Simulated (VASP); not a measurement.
# Hg (P6_3/mmc) in VASP: a series of runs, part 2 of 2

VASP 6.6.1.

## 4. Elastic constants, optPBE-vdW

POSCAR reads:

```
Hg
1.0
    3.4618096384      0.0000000000      0.0000000000
   -1.7309048192      2.9980150899      0.0000000000
    0.0000000000      0.0000000000      5.4875482800
Hg
2
Direct
    0.3333333333      0.6666666667      0.2500000000
    0.6666666667      0.3333333333      0.7500000000
```

INCAR.step1 reads:

```
PREC = Accurate
ENCUT = 600
EDIFF = 1E-8
ISMEAR = 1
SIGMA = 0.2
LREAL = F
LASPH = T
NELM = 80
ALGO = Normal
ISIF = 3
LWAVE = F
LCHARG = F
GGA = OR
LUSE_VDW = T
AGGAC = 0.0
IBRION = 2
NSW = 40
EDIFFG = -0.002
```

INCAR.step2 reads:

```
PREC = Accurate
ENCUT = 600
EDIFF = 1E-8
ISMEAR = 1
SIGMA = 0.2
LREAL = F
LASPH = T
NELM = 80
ALGO = Normal
ISIF = 3
LWAVE = F
LCHARG = F
GGA = OR
LUSE_VDW = T
AGGAC = 0.0
IBRION = 6
NFREE = 2
POTIM = 0.015
NSW = 1
```

KPOINTS reads:

```
Automatic mesh
0
Gamma
  7 7 4
```

Potentials or basis: VASP PAW PBE potentials, release 64 (Hg).

On the command line:

```
$ cat potpaw_PBE.64/Hg/POTCAR > POTCAR
$ cp INCAR.step1 INCAR
$ mpirun -np 1 vasp_std > vasp.out
$ cp CONTCAR POSCAR
$ cp INCAR.step2 INCAR
$ mpirun -np 1 vasp_std > vasp.out
```

OUTCAR:

```text
PREC = Accurate
   ENCUT = 600
   EDIFF = 1E-8
   ISMEAR = 1
   LREAL = F
   LASPH = T
   NELM = 80
   ISIF = 3
   GGA = OR
   IBRION = 6
   NFREE = 2
   POTIM = 0.015
   NSW = 1

 ion  position               nearest neighbor table
   1  0.333  0.667  0.250-   2 3.58   2 3.58   2 3.58   2 3.58   2 3.58   2 3.58
   2  0.667  0.333  0.750-   1 3.58   1 3.58   1 3.58   1 3.58   1 3.58   1 3.58

[... 924 lines left out ...]
     -0.000000  2.098912  1.451131     0.000000    0.000000   -0.707107
      1.817711  1.049456  4.353392     0.000000    0.000000    0.707107
[... 21 lines left out ...]
   6 f  =    0.000000 THz     0.000000 2PiTHz    0.000000 cm-1     0.000000 meV
             X         Y         Z           dx          dy          dz
     -0.000000  2.098912  1.451131     0.000000   -0.000000    0.707107
      1.817711  1.049456  4.353392     0.000000    0.000000    0.707107

--------------------------------------------------------------------------------------------------------

 ELASTIC MODULI CONTR FROM IONIC RELAXATION (kBar)
 Direction    XX          YY          ZZ          XY          YZ          ZX
 --------------------------------------------------------------------------------
 XX         -25.0091     25.0091      0.0000      0.0000     -0.0000      0.0000
 YY          25.0091    -25.0091     -0.0000     -0.0000     -0.0000      0.0000
 ZZ           0.0000     -0.0000     -0.0000     -0.0000     -0.0000      0.0000
 XY           0.0000     -0.0000     -0.0000    -25.0091     -0.0000      0.0000
 YZ          -0.0000     -0.0000     -0.0000     -0.0000     -0.0000      0.0000
 ZX           0.0000      0.0000      0.0000      0.0000      0.0000      0.0000
 --------------------------------------------------------------------------------

 TOTAL ELASTIC MODULI (kBar)
 Direction    XX          YY          ZZ          XY          YZ          ZX
 --------------------------------------------------------------------------------
 XX         107.3845     90.9689     38.5012      0.0000     -0.0000      0.0000
 YY          90.9689    107.3845     38.5012     -0.0000     -0.0000      0.0000
 ZZ          38.5012     38.5012    183.0609     -0.0000      0.0000      0.0000
 XY           0.0000     -0.0000     -0.0000      8.2078     -0.0000      0.0000
 YZ          -0.0000     -0.0000      0.0000     -0.0000     31.3624      0.0000
 ZX           0.0000     -0.0000      0.0000      0.0000      0.0000     31.3624
 --------------------------------------------------------------------------------
```

OSZICAR.step1:

```text
N       E                     dE             d eps       ncg     rms          rms(c)
DAV:   1     0.190114084166E+03    0.19011E+03   -0.13412E+04   768   0.158E+03
DAV:   2     0.972763895396E+01   -0.18039E+03   -0.17405E+03   792   0.361E+02
DAV:   3     0.518491568350E+01   -0.45427E+01   -0.45027E+01   960   0.641E+01
[... 99 lines left out ...]
DAV:   5     0.515313851490E+01    0.26197E-06   -0.66436E-06   808   0.273E-02    0.841E-03
DAV:   6     0.515313869576E+01    0.18086E-06   -0.15869E-06   776   0.143E-02    0.251E-03
DAV:   7     0.515313860008E+01   -0.95679E-07   -0.70449E-08   808   0.256E-03    0.809E-04
DAV:   8     0.515313846644E+01   -0.13364E-06   -0.23169E-08   600   0.149E-03    0.190E-04
DAV:   9     0.515313845788E+01   -0.85538E-08   -0.72978E-10   384   0.315E-04
   9 F= 0.51531385E+01 E0= 0.51526830E+01  d E =-.315776E-04
```

Run time: 35 min. Hardware: 1 thread of Intel Xeon Platinum 8488C (Sapphire Rapids), shared host; peak memory 0.48 GiB.

Results:

```
Relaxed volume                         : 33.22 Å³/atom
Relaxed cell                           : a = 3.635 Å, b = 3.635 Å, c = 5.805 Å, α = 90.00°, β = 90.00°, γ = 120.00°
Space group after relaxing (to 0.05 Å) : P6_3/mmc (No. 194)
Voigt bulk modulus                     : 8 GPa
Highest phonon frequency at Γ          : 47 cm⁻¹
```

The path:
| step | energy change (eV) | largest force (eV/Å) | pressure (GPa) | volume (Å³) |
| --- | --- | --- | --- | --- |
| 1 | 0.0000 | 0.0000 | 1.97 | 56.95 |
| 2 | -0.0283 | 0.0000 | 1.17 | 59.89 |
| 3 | -0.0490 | 0.0000 | 0.20 | 64.92 |
| 4 | -0.0498 | 0.0000 | 0.04 | 66.10 |
| 5 | -0.0499 | 0.0000 | 0.00 | 66.39 |
| 6 | -0.0499 | 0.0000 | 0.00 | 66.40 |
| 7 | -0.0499 | 0.0000 | 0.00 | 66.42 |
| 8 | -0.0499 | 0.0000 | 0.00 | 66.47 |
| 9 | -0.0499 | 0.0000 | 0.00 | 66.44 |

Final structure:
```
CELL_PARAMETERS angstrom
3.63542 0.00000 0.00000
-1.81771 3.14837 0.00000
0.00000 0.00000 5.80452
ATOMIC_POSITIONS crystal
Hg 0.33333 0.66667 0.25000
Hg 0.66667 0.33333 0.75000
```

Phonon frequencies in cm⁻¹ (negative: imaginary):
```tsv
q point	frequencies
(0.000, 0.000, 0.000)	0 0 0 20 20 47
```

Elastic tensor in Voigt notation (GPa, in the Cartesian axes of the cell as first typed):
```
11  9  4  0  0  0
 9 11  4  0  0  0
 4  4 18  0  0  0
 0  0  0  3  0  0
 0  0  0  0  3  0
 0  0  0  0  0  1
```

Clamped-ion elastic tensor (GPa):
```
13  7  4  0  0  0
 7 13  4  0  0  0
 4  4 18  0  0  0
 0  0  0  3  0  0
 0  0  0  0  3  0
 0  0  0  0  0  3
```

Pressure term: the cell is under a pressure of 0.04 GPa, the mean of the first three numbers on OUTCAR's first "in kB" line. VASP's IBRION = 6 tables leave the pressure out of the nine constants of the upper-left block (C11, C12, …, C33). This is a convention, and it matters only for a stressed cell: the moduli and the test of stability need the slopes of stress against strain, which include it. So 0.04 GPa was added to those nine, and the others, such as C44, are unchanged. The table in the OUTCAR excerpt is as VASP printed it.

Caveat: the volume moved by over 15 % at a fixed basis, so the end points are rough; the PAW data sets were made with another functional, which shifts forces and pressure a little. Spin-orbit coupling is left out, which matters for the levels of Hg.

## 5. The reference run

An earlier run on the cell as given: functional PBE; potentials or basis VASP PAW PBE potentials, release 64 (Hg); cutoff 520 eV; k mesh 9 × 9 × 5; occupations fermi-dirac, width 0.05 eV; no spin polarisation.

- Pressure: 1.1 GPa
- Band gap on the k mesh: none (metal or under the smearing width)
